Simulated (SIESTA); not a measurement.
Te2Pd:

```
Pd Te
1.0
     2.04596    1.18124    6.18571
    -2.04596    1.18124    6.18571
     0.00000   -2.36247    6.18571
Pd Te
1 2
Direct
  0.00000 0.00000 0.00000
  0.25200 0.25200 0.25200
  0.74800 0.74800 0.74800
```

The cell was built by a generator and needn't be a form met in nature.

Program: SIESTA 5.4.2. Alike in all runs: cell as given; k mesh 6 × 6 × 6; smearing fermi-dirac 0.05 eV; grid cutoff 800 Ry.

Problem. Order these runs on this cell by their pressure, lowest first.
A. level PBE; potentials or basis PseudoDojo 0.4 standard (PBE files), DZP (energy shift 0.002 Ry); spin collinear, zero start; fixed moment (μB) 2.0; energy shift 0.002 Ry
B. level PBE+U; potentials or basis PseudoDojo 0.4 standard (PBE files), DZP (energy shift 0.0075 Ry); spin collinear, zero start; U Pd d U = 3.5 eV; hubbard projector method 2; diagonaliser MRRR; energy shift 0.0075 Ry; other keys shift = 0.0075; diag = MRRR
C. level AM05+U; potentials or basis PseudoDojo 0.4 standard (PBEsol files), DZ (energy shift 0.002 Ry; radii capped at 9.5 bohr); spin collinear, ferromagnetic start; U Pd d U = 3 eV; hubbard projector method 1; U from the first cycle yes; broadening (eV) 0.1 eV; window from (eV) -25 eV; energy shift 0.002 Ry

Solution. C (-8.0 GPa), B (-5.2 GPa), A (-1.5 GPa).

Caveats: semicore shells carry a single zeta, which can move pressures by several GPa and volumes by a few percent; the basis of atomic orbitals isn't converged, which shifts pressures, moduli and gaps; the U is typed as a test and isn't derived for this compound (some runs); the moment is held away from its start (some runs); the total moment is fixed, so each spin has its own Fermi level (some runs); the basis has no polarisation orbitals (some runs).

Cost: 3 timed runs behind this (inputs of 3 atoms) took 2.9 to 13 min of wall time each, on one thread of Arm Neoverse V1. Among them: PBE+U band structure, 2.9 min; PBE single point, 5.2 min. Each time covers all that its run computed. The hosts were shared, so the times are rough.
